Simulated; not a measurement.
**SrBe₂: from a trial structure to a relaxed crystal**

The calculation used DFT PBE, scalar-relativistic, plane waves, PAW. Cutoff 420 eV, Γ-centred k mesh, Gaussian smearing, no spin polarisation in the final step.

SrBe₂ was placed on the rutile structure type (P4_2/mnm, No. 136), with Sr in place of Ti, Be in place of O, at a guessed volume.

```yaml
crystal:
  lattice:
    - [5.40178, 0.00000, 0.00000]
    - [0.00000, 5.40178, 0.00000]
    - [0.00000, 0.00000, 3.47929]
  atoms:
    - { symbol: Sr, position: [0.00000, 0.00000, 0.00000] }
    - { symbol: Sr, position: [0.50000, 0.50000, 0.50000] }
    - { symbol: Be, position: [0.30600, 0.30600, 0.00000] }
    - { symbol: Be, position: [0.19400, 0.80600, 0.50000] }
    - { symbol: Be, position: [0.69400, 0.69400, 0.00000] }
    - { symbol: Be, position: [0.80600, 0.19400, 0.50000] }
```

Cell and atoms relax at zero pressure; the relaxation can't lower the symmetry of the start. After a coarse first stage the cell is made exact in the group found at 0.06 Å.

Formation energies are uncorrected and refer to the elements' standard structures at the same level.

Problem. What does it relax into?

Solution. It keeps P4_2/mnm (No. 136), but not the shape of the type it started on. Conventional cell: a = 5.545 Å, c = 5.919 Å. Sr has 2 Be at 2.91 Å and 4 Be at 3.13 Å; around Be lie 1 Be at 2.03 Å.

Space group P4_2/mnm (No. 136). a = 5.545 Å, b = 5.545 Å, c = 5.919 Å, α = 90.00°, β = 90.00°, γ = 90.00°
```
atom site symmetry x y z
  Sr    2a m.mm  0.0000  0.0000  0.0000
  Be    4f m.2m  0.3706  0.3706  0.0000
```

Problem. What are its volume, energy, density and gap?

Solution. The volume per atom is 30.33 Å³ and the density is 1.93 g/cm³. The energy over the elements is 1.33 eV/atom and the gap on the 8×8×6 mesh is 0 eV (a metal).

The final run used a 8×8×6 mesh on its 6-atom cell and 0.10 eV smearing. The k mesh leaves about 4 meV/atom of noise in metals. A later test with randomly moved atoms lowered the energy by 1064 meV/atom on a coarse mesh, so it isn't stable against such moves and is likely a saddle point held by symmetry.

Run times: 8 of the runs behind this took 2.9 s to 5.2 min of wall time each (median 29 s), on one thread of Arm Neoverse V1 (where recorded). For example: PBE single point (2 runs), 3.1 to 3.8 s each; PBE cell relaxation (4 runs), 55 s to 5.2 min each. Launch command of the longest: `dft run input.yaml --threads 1 --pin off --max-ram 2560MiB --backend cpu --events-out ev --progress --plain --runs-dir out`. This isn't a like-for-like benchmark. Some hosts were shared, and the program was a development build.
